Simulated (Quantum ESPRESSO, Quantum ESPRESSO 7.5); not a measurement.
# hBN, 2 layers, AA' stacking: a series in biaxial strain

Aim: how the results for hBN, 2 layers, AA' stacking change with biaxial strain.

Calculated with Quantum ESPRESSO 7.5; plane-wave DFT, PBE, GBRV ultrasoft pseudopotentials (geometry by pw.x at PBE-D3(BJ), GBRV ultrasoft).

## (1) Set-up

The cell holds 4 atoms: 2 N and 2 B. Cell: a = 2.512 Å, b = 2.512 Å, c = 18.200 Å, α = 90.0°, β = 90.0°, γ = 120.0°. It derives from BN. Vacuum lies along c.

Set-up: Cell and atoms are first relaxed with a D3(BJ) correction; each strained cell is then held and the atoms relax in it. A periodic run with 15 Å of vacuum in the starting cell gives the vacuum levels, and bands follow along a path.

Members -2, -1, 0, 1 and 2 took the same steps and show in the table alone.

## (2) Relaxing cell and ions of the reference

What the set-up leaves free in this member is relaxed.

ref.relax.in

```
&control
  prefix = 'ref.relax'
  outdir = './out'
  pseudo_dir = './pseudo'
  nstep = 80
  forc_conv_thr = 0.0004
  calculation = 'vc-relax'
  etot_conv_thr = 1e-06
/
&system
  ibrav = 0
  nat = 4
  ntyp = 2
  ecutwfc = 50
  ecutrho = 250
  vdw_corr = 'grimme-d3'
  dftd3_version = 4
  occupations = 'smearing'
  smearing = 'fd'
  degauss = 0.004
/
&electrons
  conv_thr = 1e-09
  mixing_beta = 0.4
  electron_maxstep = 120
  mixing_mode = 'plain'
/
&ions
/
&cell
  cell_dofree = '2Dxy'
  press_conv_thr = 0.3
/
ATOMIC_SPECIES
  N   14.0070  n_pbe_v1.2.uspp.F.UPF
  B   10.8100  b_pbe_v1.4.uspp.F.UPF
CELL_PARAMETERS angstrom
  2.51200000000000 0.00000000000000 0.00000000000000
  -1.25600000000000 2.17545581430651 0.00000000000000
  0.00000000000000 0.00000000000000 18.20000000000000
ATOMIC_POSITIONS crystal
  N   0.666666666700 0.333333333300 0.412087912088
  B   0.333333333300 0.666666666700 0.412087912088
  N   0.333333333300 0.666666666700 0.587912087912
  B   0.666666666700 0.333333333300 0.587912087912
K_POINTS automatic
  12 12 1 0 0 0
```

Launch:

```sh
$ OMP_NUM_THREADS=1 mpirun -n 4 pw.x -nk 4 -in ref.relax.in > ref.relax.out
```

The log of the run:

```text
Program PWSCF v.7.5 starts
[citation notice left out]

     Parallel version (MPI & OpenMP), running on       4 processor cores
     Number of MPI processes:                 4
     Threads/MPI process:                     1

     MPI processes distributed on     1 nodes
[...]
Current dimensions of program PWSCF are:
     Max number of different atomic species (ntypx) = 10
     Max number of k-points (npk) =  40000
     Max angular momentum in pseudopotentials (lmaxx) =  4
     Message from routine setup:
     using ibrav=0 with symmetry is DISCOURAGED, use correct ibrav instead

     K-points division:     npool     =       4
     Subspace diagonalization in iterative solution of the eigenvalue problem:
     a serial algorithm will be used

     G-vector sticks info
     --------------------
     sticks:   dense  smooth     PW     G-vecs:    dense   smooth      PW
     Sum         379     313     97                44663    32171    5619

     Using Slab Decomposition

     bravais-lattice index     =            0
     lattice parameter (alat)  =       4.7470  a.u.
     unit-cell volume          =     671.1783 (a.u.)^3
     number of atoms/cell      =            4
     number of atomic types    =            2
     number of electrons       =        16.00
     number of Kohn-Sham states=           12
     kinetic-energy cutoff     =      50.0000  Ry
     charge density cutoff     =     250.0000  Ry
     scf convergence threshold =      1.0E-09
     mixing beta               =       0.4000
     number of iterations used =            8  plain     mixing
     energy convergence thresh.=      1.0E-06
     force convergence thresh. =      4.0E-04
     press convergence thresh. =      3.0E-01
     Exchange-correlation=  SLA  PW   PBX  PBC
                           (   1   4   3   4   0   0   0)
     nstep                     =           80

     celldm(1)=   4.746992  celldm(2)=   0.000000  celldm(3)=   0.000000
     celldm(4)=   0.000000  celldm(5)=   0.000000  celldm(6)=   0.000000

     crystal axes: (cart. coord. in units of alat)
               a(1) = (   1.000000   0.000000   0.000000 )
               a(2) = (  -0.500000   0.866025   0.000000 )
               a(3) = (   0.000000   0.000000   7.245223 )

     reciprocal axes: (cart. coord. in units 2 pi/alat)
               b(1) = (  1.000000  0.577350 -0.000000 )
               b(2) = (  0.000000  1.154701  0.000000 )
               b(3) = (  0.000000 -0.000000  0.138022 )

     PseudoPot. # 1 for N  read from file:
     ./pseudo/n_pbe_v1.2.uspp.F.UPF
     Pseudo is Ultrasoft + core correction, Zval =  5.0
     Generated by new atomic code, or converted to UPF format
     Using radial grid of  729 points,  4 beta functions with:
                l(1) =   0
                l(2) =   0
                l(3) =   1
                l(4) =   1
     Q(r) pseudized with  8 coefficients,  rinner =    0.900   0.900   0.900

     PseudoPot. # 2 for B  read from file:
     ./pseudo/b_pbe_v1.4.uspp.F.UPF
     Pseudo is Ultrasoft + core correction, Zval =  3.0
     Generated by new atomic code, or converted to UPF format
     Using radial grid of  781 points,  4 beta functions with:
                l(1) =   0
                l(2) =   0
                l(3) =   1
                l(4) =   1
     Q(r) pseudized with  8 coefficients,  rinner =    1.100   1.100   1.100

     atomic species   valence    mass     pseudopotential
     N                 5.00    14.00700     N ( 1.00)
     B                 3.00    10.81000     B ( 1.00)

     12 Sym. Ops., with inversion, found

   Cartesian axes

     site n.     atom                  positions (alat units)
         1        N      tau(   1) = (   0.5000000   0.2886751   2.9856688  )
         2        B      tau(   2) = (  -0.0000000   0.5773503   2.9856688  )
         3        N      tau(   3) = (  -0.0000000   0.5773503   4.2595541  )
         4        B      tau(   4) = (   0.5000000   0.2886751   4.2595541  )

     --------------------------------------------
     DFT-D3 Dispersion Correction (3-body terms):
     --------------------------------------------
       Reference C6 values for interpolation:

         atom   Coordination number   C6
         B          0.000           214.36
         B          0.971           150.74
         B          1.944           106.23
         B          2.913            62.89
         B          4.586            56.06
         N          0.000            50.54
         N          0.994            44.25
         N          2.014            39.35
         N          2.990            31.16

       Values used:

         atom   Coordination number  R0_AB[au]  C6      C8
         N          3.135            2.478     31.22    688.68
         B          3.331            3.039     62.89   2506.10
         N          3.135            2.478     31.22    688.68
         B          3.331            3.039     62.89   2506.10

         Molecular C6 ( Ry / a.u.^6 ) =       724.32

     number of k points=    19  Fermi-Dirac smearing, width (Ry)=  0.0040
                       cart. coord. in units 2pi/alat
        k(    1) = (   0.0000000   0.0000000   0.0000000), wk =   0.0138889
        k(    2) = (   0.0000000   0.0962250   0.0000000), wk =   0.0833333
        k(    3) = (   0.0000000   0.1924501   0.0000000), wk =   0.0833333
        k(    4) = (   0.0000000   0.2886751   0.0000000), wk =   0.0833333
        k(    5) = (   0.0000000   0.3849002   0.0000000), wk =   0.0833333
        k(    6) = (   0.0000000   0.4811252   0.0000000), wk =   0.0833333
        k(    7) = (   0.0000000  -0.5773503   0.0000000), wk =   0.0416667
        k(    8) = (   0.0833333   0.1443376   0.0000000), wk =   0.0833333
        k(    9) = (   0.0833333   0.2405626   0.0000000), wk =   0.1666667
        k(   10) = (   0.0833333   0.3367877   0.0000000), wk =   0.1666667
[...]
k(   19) = (   0.3333333   0.5773503   0.0000000), wk =   0.0277778

     Dense  grid:    44663 G-vectors     FFT dimensions: (  24,  24, 180)

     Smooth grid:    32171 G-vectors     FFT dimensions: (  24,  24, 160)

     Estimated max dynamical RAM per process >      43.54 MB

     Estimated total dynamical RAM >     141.45 MB

     Initial potential from superposition of free atoms

     starting charge      15.9994, renormalised to      16.0000

     negative rho (up, down):  1.751E-04 0.000E+00
     Starting wfcs are   16 randomized atomic wfcs

     total cpu time spent up to now is        2.9 secs

     per-process dynamical memory:    40.0 Mb

     Self-consistent Calculation

[...]
0.000000000   0.000000000  18.200000000

ATOMIC_POSITIONS (crystal)
N                0.6666666667        0.3333333333        0.4119354727
B                0.3333333333        0.6666666667        0.4120609112
N                0.3333333333        0.6666666667        0.5880645273
B                0.6666666667        0.3333333333        0.5879390888

[...]
NEW-OLD atomic charge density approx. for the potential
     New effective cutoffs (rho, wfc):  250.78   50.21

     negative rho (up, down):  2.660E-04 0.000E+00

     total cpu time spent up to now is       17.8 secs

     per-process dynamical memory:    44.1 Mb

     Self-consistent Calculation

     iteration #  1     ecut=    50.00 Ry     beta= 0.40
     Davidson diagonalization with overlap
     ethr =  1.00E-06,  avg # of iterations =  2.0

     Threshold (ethr) on eigenvalues was too large:
     Diagonalizing with lowered threshold

     Davidson diagonalization with overlap
     ethr =  4.14E-08,  avg # of iterations =  2.1

     negative rho (up, down):  2.658E-04 0.000E+00

     total cpu time spent up to now is       19.5 secs

     total energy              =     -53.47309133 Ry
     estimated scf accuracy    <       0.00000783 Ry

[...]
iteration #  7     ecut=    50.00 Ry     beta= 0.40
[...]
negative rho (up, down):  2.660E-04 0.000E+00

[...]
End of self-consistent calculation

[...]
the Fermi energy is    -0.1016 ev

!    total energy              =     -53.47309242 Ry
     estimated scf accuracy    <          1.9E-11 Ry
     smearing contrib. (-TS)   =      -0.00000000 Ry
     internal energy E=F+TS    =     -53.47309242 Ry

     The total energy is F=E-TS. E is the sum of the following terms:
     one-electron contribution =    -457.80967386 Ry
     hartree contribution      =     233.28669289 Ry
     xc contribution           =     -16.95584936 Ry
     ewald contribution        =     188.03716062 Ry
     DFT-D3 Dispersion         =      -0.03142271 Ry

     convergence has been achieved in   7 iterations

     negative rho (up, down):  2.660E-04 0.000E+00

     Forces acting on atoms (cartesian axes, Ry/au):

     atom    1 type  1   force =     0.00000000    0.00000000   -0.00110820
     atom    2 type  2   force =     0.00000000    0.00000000   -0.00115764
     atom    3 type  1   force =     0.00000000    0.00000000    0.00110820
     atom    4 type  2   force =     0.00000000    0.00000000    0.00115764

     Total force =     0.002266     Total SCF correction =     0.000002

     Computing stress (Cartesian axis) and pressure

     negative rho (up, down):  2.660E-04 0.000E+00
          total   stress  (Ry/bohr**3)                   (kbar)     P=        1.04
   0.00000304   0.00000000   0.00000000            0.45        0.00        0.00
  -0.00000000   0.00000304   0.00000000           -0.00        0.45        0.00
   0.00000000   0.00000000   0.00001512            0.00        0.00        2.22

     Energy error            =      1.8E-05 Ry
     Gradient error          =      1.2E-03 Ry/Bohr
     Cell gradient error     =      4.5E-01 kbar

     number of scf cycles    =   3
     number of bfgs steps    =   2

     enthalpy           old  =     -53.4730739802 Ry
     enthalpy           new  =     -53.4730924179 Ry

     CASE: enthalpy          _new < enthalpy          _old

     new trust radius        =       0.0020271414 bohr
     new conv_thr            =            2.9E-11 Ry

     new unit-cell volume =    668.00851 a.u.^3 (    98.98865 Ang^3 )
     density =      0.83261 g/cm^3

CELL_PARAMETERS (angstrom)
   2.506061288   0.000000000   0.000000000
  -1.253030644   2.170312739   0.000000000
   0.000000000   0.000000000  18.200000000

ATOMIC_POSITIONS (crystal)
N                0.6666666667        0.3333333333        0.4118765323
B                0.3333333333        0.6666666667        0.4120147552
N                0.3333333333        0.6666666667        0.5881234677
B                0.6666666667        0.3333333333        0.5879852448

[...]
NEW-OLD atomic charge density approx. for the potential
     New effective cutoffs (rho, wfc):  250.86   50.23

     negative rho (up, down):  2.657E-04 0.000E+00

     total cpu time spent up to now is       24.7 secs

     per-process dynamical memory:    44.1 Mb

[...]
!    total energy              =     -53.47309940 Ry
[...]
Total force =     0.002253     Total SCF correction =     0.000000
[...]
number of bfgs steps    =   3
[...]
WARNING: bfgs curvature condition failed, Theta= 0.938
     new trust radius        =       0.0022298555 bohr
[...]
!    total energy              =     -53.47310756 Ry
[...]
Total force =     0.002246     Total SCF correction =     0.000002
[...]
number of bfgs steps    =   4
[...]
new trust radius        =       0.0033447833 bohr
[...]
!    total energy              =     -53.47312025 Ry
[...]
Total force =     0.002231     Total SCF correction =     0.000011
[...]
number of bfgs steps    =   5
[...]
new trust radius        =       0.0050171750 bohr
[...]
!    total energy              =     -53.47313937 Ry
[...]
Total force =     0.002202     Total SCF correction =     0.000020
[...]
number of bfgs steps    =   6
[...]
new trust radius        =       0.0075257625 bohr
[...]
!    total energy              =     -53.47316734 Ry
[...]
Total force =     0.002145     Total SCF correction =     0.000004
[...]
number of bfgs steps    =   7
[...]
new trust radius        =       0.0112886437 bohr
[...]
!    total energy              =     -53.47320683 Ry
[...]
Total force =     0.002041     Total SCF correction =     0.000004
[...]
number of bfgs steps    =   8
[...]
new trust radius        =       0.0169329656 bohr
[...]
!    total energy              =     -53.47325941 Ry
[...]
Total force =     0.001859     Total SCF correction =     0.000007
[...]
number of bfgs steps    =   9
[...]
new trust radius        =       0.0253994484 bohr
[...]
!    total energy              =     -53.47332242 Ry
[...]
Total force =     0.001550     Total SCF correction =     0.000014
[...]
number of bfgs steps    =  10
[...]
new trust radius        =       0.0380991725 bohr
[...]
!    total energy              =     -53.47338369 Ry
[...]
Total force =     0.001036     Total SCF correction =     0.000020
[...]
number of bfgs steps    =  11
[...]
new trust radius        =       0.0399586103 bohr
[...]
Self-consistent Calculation

     iteration #  1     ecut=    50.00 Ry     beta= 0.40
     Davidson diagonalization with overlap
     ethr =  1.00E-06,  avg # of iterations =  5.6

     negative rho (up, down):  2.830E-04 0.000E+00

     total cpu time spent up to now is       89.9 secs

     total energy              =     -53.47318716 Ry
     estimated scf accuracy    <       0.00120525 Ry

[...]
iteration #  8     ecut=    50.00 Ry     beta= 0.40
[...]
negative rho (up, down):  2.998E-04 0.000E+00

[...]
End of self-consist
[key lines of the parts left out:]
total energy              =     -53.47340985 Ry
the Fermi energy is    -0.1060 ev
convergence has been achieved in   8 iterations
```

It took 2.1 min on 4 MPI ranks of Intel Xeon at 2.70GHz, shared host; peak memory 0.37 GiB; 8.3 min of CPU time.

Relaxation path:

```
step  energy less that of the first step (eV)  largest force (eV/Å)  volume (Å³)
   1                                   0.0000                0.0631        99.46
   2                                  -0.0011                0.0427        99.18
   3                                  -0.0013                0.0298        99.02
   4                                  -0.0014                0.0328        98.99
   5                                  -0.0015                0.0346        98.97
   6                                  -0.0017                0.0360        98.96
   7                                  -0.0020                0.0370        98.94
   8                                  -0.0023                0.0372        98.93
   9                                  -0.0029                0.0364        98.92
  10                                  -0.0036                0.0337        98.92
  11                                  -0.0045                0.0281        98.93
  12                                  -0.0053                0.0182        98.96
  13                                  -0.0056                0.0061        99.01
  14                                  -0.0057                0.0029        99.03
  15                                  -0.0057                0.0017        99.04
  16                                  -0.0054                0.0016        99.04
```

```
cell as run  before  after  change
      a (Å)   2.512  2.507  -0.2 %
      b (Å)   2.512  2.507  -0.2 %
```

The atoms that moved most (Å, along periodic axes as changes of fractional coordinates times the final cell, across vacuum about the mean position):

```
atom     dx     dy      dz  length
  N1  0.000  0.000  -0.086   0.086
  N3  0.000  0.000   0.086   0.086
  B4  0.000  0.000   0.085   0.085
  B2  0.000  0.000  -0.085   0.085
```

The relaxed structure:

```xyz
4
Lattice="2.5067 0.0000 0.0000 -1.2533 2.1709 0.0000 0.0000 0.0000 18.2000" Properties=species:S:1:pos:R:3
N     1.2533    0.7236    7.4138
B     0.0000    1.4472    7.4155
N     0.0000    1.4472   10.7862
B     1.2533    0.7236   10.7845
```

 The last row is no step: it is a fresh SCF in the final cell with a new plane-wave basis, +0 meV from the row before.

This step gave:

| Property | Result |
| --- | --- |
| free energy | -727.5426 eV |
| Fermi energy | -0.1144 eV |

(Continued in part 2 of 4.)

[Logs are printed without paths, hosts, clocks, repeated set-up lines and the standing remarks that a program may print on its own settings, such as how far it seeks lower states.]

[Hosts, paths, dates, database ids (printed as entryN), source tags and the programs' standing remarks are cut or masked in the printed files.]

[Maps of the electrostatic potential energy from the unnamed code leave out the sawtooth potential of an applied field or a dipole correction, so their vacuum need not be flat; planar profiles and work functions include it.]
